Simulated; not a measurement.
Method: DFT PBE, scalar-relativistic, plane waves, PAW, and for the lanthanide a 4f-in-core norm-conserving potential. Settings: cutoff 660 eV, Γ-centred meshes spaced at most about 0.3 Å⁻¹, and about 0.25 Å⁻¹ or finer for metals (2π included), Gaussian smearing. No spin polarisation in the final relaxations.

Temperature and zero-point effects are left out.

Compare these two cells of LiPrP3, each relaxed at this level.

A.

```
CELL_PARAMETERS angstrom
5.47415 0.00000 0.00000
0.00000 5.47415 0.00000
0.00000 0.00000 5.47415
ATOMIC_POSITIONS crystal
Li 0.00000 0.00000 0.00000
Pr 0.50000 0.50000 0.50000
P 0.50000 0.00000 0.50000
P 0.50000 0.50000 0.00000
P 0.00000 0.50000 0.50000
```

B.

```
CELL_PARAMETERS angstrom
4.46658 0.00000 0.00000
-2.23329 3.86817 0.00000
0.00000 0.00000 7.52092
ATOMIC_POSITIONS crystal
Li 0.66667 0.33333 0.00000
Pr 0.00000 0.00000 0.00000
P 0.33333 0.66667 0.50000
P 0.00000 0.00000 0.64052
P 0.00000 0.00000 0.35948
```

Question: Which form is favoured at zero pressure, and by what margin per atom?

Answer: A is lower, by 0.38 eV/atom. A has the cubic perovskite type, space group Pm-3m (No. 221), 32.8 Å³/atom and no gap on its mesh; B has space group P-6m2 (No. 187), 26.0 Å³/atom and no gap. Counting P atoms around Li and Pr (those within 1.25 times the shortest such distance or 1.15 times the sum of covalent radii, 1.27 where that leaves under three; a plus sign parts nearer from farther groups; the shortest distance is added where it exceeds 1.18 times the sum of covalent radii), A has Li 12 from 3.9 Å, Pr 6 and B has Li 6+6 from 3.7 Å, Pr 2. B holds P–P pairs (shortest 2.11 Å); in A the shortest P–P distance is 3.87 Å. The lower one is the more open, so pressure narrows the difference. Even the lower one lies +0.52 eV/atom against the reference forms of the elements (uncorrected), so neither is stable at this level. In A, Li is surrounded by 12 P at 3.87 Å (long against the sum of covalent radii); Pr is surrounded by 6 P at 2.74 Å; P is surrounded by 2 Pr at 2.74 Å, 4 Li at 3.87 Å and 8 P at 3.87 Å. In B, Li has 3 Pr at 2.58 Å; Pr has 3 Li at 2.58 Å and 2 P at 2.70 Å; P on a site of symmetry -6m2 has 6 P at 2.79 Å; 1 more site not described. Both come from invented guesses. A third cell relaxed alike, in P-6m2, lies 0.86 eV/atom below the lower of the two.

In Pm-3m, P-6m2 an odd number of valence electrons (the lanthanide is held trivalent, its 4f shell in the core) allows no gap without spin; another valence of the lanthanide, a larger cell or a magnetic state could open one. Cells relaxed within their symmetry can be saddle points.

The lanthanide is trivalent by construction, without f bands, f moments or other valences.

Run times: 3 of the runs behind this (PBE cell relaxation; inputs of 5 atoms) needed 1.8 to 8.1 min of wall time each, on one thread of Intel Xeon at 2.5 GHz (Skylake/Cascade Lake). Launch command: `dft run input.yaml --threads 1 --pin off --max-ram 2560MiB --backend cpu --events-out ev --progress --plain --runs-dir out`. The hosts were shared, so the times are rough. The program was a development build.
